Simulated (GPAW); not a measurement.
Write a Python script for GPAW 26.7.0 that does the following.

```
Task                           : single point from a typed occupation
Functional                     : LDA
Potentials or basis            : the program's PAW data sets (release 1.2.1) made for this functional
Cutoff                         : 600 eV
Basis                          : pw
k mesh                         : 6 × 6 × 6
Occupations                    : gaussian, width 0.05 eV
Spin                           : collinear spin, ferromagnetic start
Starting moments               : [1.0, 0.0] μB
Hubbard terms                  : Cu d U = 7 eV
Maxiter                        : 120
start of the occupation matrix : atoms
Convergence                    : density=0.0001 energy=1e-05
```

Crystal: CuS.

```
Cu S
1.0
     3.43555    0.00000    0.00000
    -1.71777    2.97527    0.00000
     0.00000    0.00000    3.35293
Cu S
1 1
Direct
  0.00000 0.00000 0.00000
  0.66667 0.33333 0.50000
```

Measurements of this composition are mostly on another form, of space group No. 194.

These files were run (other wordings do the same):

run.py

```python
import numpy as np
from ase import Atoms
from gpaw import PW
from gpaw.dft import DFT
from gpaw.hubbard import aoom

atoms = Atoms(['Cu', 'S'],
              cell=[[3.4355487211, 0.0, 0.0],
                    [-1.7177743606, 2.9752724684, 0.0],
                    [0.0, 0.0, 3.35292534]],
              scaled_positions=[[0.0, 0.0, 0.0],
                                [0.6666666667, 0.3333333333, 0.5]],
              pbc=True)
atoms.set_initial_magnetic_moments([1.0, 0.0])

dft = DFT(atoms,
          mode=PW(600),
          xc='LDA',
          kpts={'size': (6, 6, 6), 'gamma': True},
          occupations={'name': 'methfessel-paxton', 'order': 0, 'width': 0.05},
          setups={'Cu': ':d,7.0'},
          nbands=20,
          convergence={'density': 0.0001, 'energy': 1e-05},
          maxiter=120,
          txt='gpaw.txt')
print(f'Energy: {dft.calculate_energy():.6f} eV')
print('Forces (eV/A):')
print(dft.calculate_forces().round(4))
print('Stress (eV/A^3):', dft.calculate_stress().round(6))
print('Moments:', dft.magmoms()[1][:, 2].round(3))
dft.write_converged()
dft.write_gpw_file('gs.gpw')
for a, l in {0: 2}.items():
    setup = dft.setups[a]
    for s, D_ii in enumerate(dft.density.D_asii[a]):
        n_mm = aoom(D_ii, l, setup.l_j, setup.n_j, setup.N0_q)[0]
        print(f'atom {a} spin {s} trace {n_mm.trace():.4f} eigenvalues', *np.linalg.eigvalsh(n_mm).round(3))
        np.savetxt(f'occupation-{a}-{s}.dat', n_mm, fmt='%8.4f')
```

Potentials or basis: the program's PAW data sets (release 1.2.1) made for this functional, pw.

The run is started by

```console
$ OMP_NUM_THREADS=1 python run.py
```

It gave:

| Property | Result |
| --- | --- |
| Pressure | -14.4 GPa |
| Band gap on the k mesh | none (metal or under the smearing width) |
| Net moment | 0.10 μB per cell |
| Site moments | Cu +0.03; S +0.04 μB |

Caveat: with these Cu and Au data sets, volumes or pressures lay over 1.5 % or 2 GPa off other programs in two to four cells of ten.

Run time: 44 s on 1 thread of Intel(R) Xeon(R) Processor @ 2.50GHz (Skylake/Cascade Lake), with other jobs on the host, peak memory 0.16 GiB.
